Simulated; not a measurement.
Computed with DFT PBE, scalar-relativistic, plane waves, PAW. All cells share a 420 eV cutoff and Γ-centred k meshes spaced about 0.3 Å⁻¹ or finer (0.25 for metals, 2π included). No spin polarisation.

Temperature and zero-point effects are left out.

Two forms of Si4Ru were relaxed alike.

A.

```
CELL_PARAMETERS angstrom
5.29125 0.00000 0.00000
0.00000 5.29125 0.00000
0.00000 0.00000 2.79067
ATOMIC_POSITIONS crystal
Si 0.27363 0.72637 0.50000
Si 0.72637 0.27363 0.50000
Si 0.27363 0.27363 0.50000
Si 0.72637 0.72637 0.50000
Ru 0.00000 0.00000 0.00000
```

B.

```
CELL_PARAMETERS angstrom
-1.91647 1.91647 5.34627
1.91647 -1.91647 5.34627
1.91647 1.91647 -5.34627
ATOMIC_POSITIONS crystal
Si 0.86044 0.36044 0.50000
Si 0.63956 0.13956 0.50000
Si 0.13956 0.63956 0.50000
Si 0.36044 0.86044 0.50000
Ru 0.00000 0.00000 0.00000
```

Question: Which form is favoured at zero pressure, and by what margin per atom?

Answer: A is lower, by 67 meV/atom. A has space group P4/mmm (No. 123), 15.6 Å³/atom and no gap on its mesh; B has space group I4/mmm (No. 139), 15.7 Å³/atom and no gap. A holds Si–Si units of three or more atoms (shortest 2.40 Å); B holds Si–Si pairs (shortest 2.36 Å). In A, around Si lie 2 Si at 2.40 Å, 2 Ru at 2.48 Å and 4 Si at 2.79–2.90 Å; Ru has 8 Si at 2.48 Å and 2 Ru at 2.79 Å. In B, Si is surrounded by 1 Si at 2.36 Å, 2 Ru at 2.43 Å, 4 Si at 2.71 Å and 1 Si at 2.98 Å; Ru has 8 Si at 2.43 Å. Both come from trial cells of a structure search.

Trial moments fell under 0.15 μB along the way in P4/mmm and I4/mmm; another start might hold them. With atoms moved at random, A came back. B had no clear such test and can be a saddle point.

Wall time of the runs, where recorded: PBE single point (2 runs, 5 atoms), 15 to 32 s each on one thread; PBE cell relaxation (2 runs, 5 atoms), 51 to 84 s each on one thread; PBE phonon run, 2.8 min on 3 threads. They ran on Intel Xeon at 2.5 GHz (Skylake/Cascade Lake). Launch command of the longest: `dft run input.yaml --threads 3 --pin off --max-ram 7680MiB --backend cpu --events-out ev --progress --plain --runs-dir out`. Each time covers all that its run computed. The hosts were shared with other jobs. The program was a development build.
